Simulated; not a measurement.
Recipe of this trial structure of Sb2O5: 5-connected net, bridging atoms on its edges, bridges bent (P-62m, No. 189). Lengths were set from tabulated atomic sizes, so they are only a guess.

```cif
data_structure
_symmetry_space_group_name_H-M 'P 1'
_symmetry_Int_Tables_number 1
_cell_length_a 6.6178
_cell_length_b 6.6178
_cell_length_c 3.9825
_cell_angle_alpha 90.000
_cell_angle_beta 90.000
_cell_angle_gamma 120.000
_cell_volume 151.05
loop_
_atom_site_label
_atom_site_type_symbol
_atom_site_fract_x
_atom_site_fract_y
_atom_site_fract_z
_atom_site_occupancy
Sb1 Sb 0.33333 0.66667 0.50000 1
Sb2 Sb 0.66667 0.33333 0.50000 1
O1 O 0.33333 0.66667 0.00000 1
O2 O 0.00000 0.44711 0.50000 1
O3 O 0.55289 0.55289 0.50000 1
O4 O 0.44711 0.00000 0.50000 1
O5 O 0.66667 0.33333 0.00000 1
```

Computed with DFT PBE, scalar-relativistic, plane waves, PAW. Cutoff 420 eV, Gaussian smearing, Γ-centred meshes. Cell and atoms relax first on a coarse mesh and then on a converged one. In between, the cell is made exact in the group found at 0.06 Å. The steps can't lower the symmetry of their start. No spin polarisation.

A guess keeps its type if space group and coordination stay and the shape of the cell changes little (axis ratios within about 15 %, angles within 6°); the volume may change.

Question: Does it keep its structure type, or change into something else?

Answer: It keeps its type. The symmetry stays P-62m (No. 189). The volume per atom shrinks by 15.0 %, from 21.6 to 18.3 Å³. The shortest distance goes from 1.94 Å (Sb–O) to 1.93 Å (Sb–O). The ratio c/a of the conventional cell changes by a factor of 1.04. Counting neighbours within 15 % of an atom's shortest distance, the start has O 2, Sb 5 and the end O 2, Sb 5.

The last run used a 6×6×10 mesh (in the run's order of axes) for its 7-atom cell and Gaussian smearing of 0.01 eV. Spin–orbit coupling, which can matter for Sb, is left out. Symmetry constrained the relaxation, so the result can be a saddle point.

Wall times with 7 atoms in the input, where recorded: PBE single point, 4.5 s; PBE cell relaxation (2 runs), 45 to 63 s each. They ran on one thread of Arm Neoverse V1. Launch command: `dft run input.yaml --threads 1 --pin off --max-ram 2560MiB --backend cpu --events-out ev --progress --plain --runs-dir out`. This isn't a like-for-like benchmark. The hosts were shared with other jobs. The program was a development build.
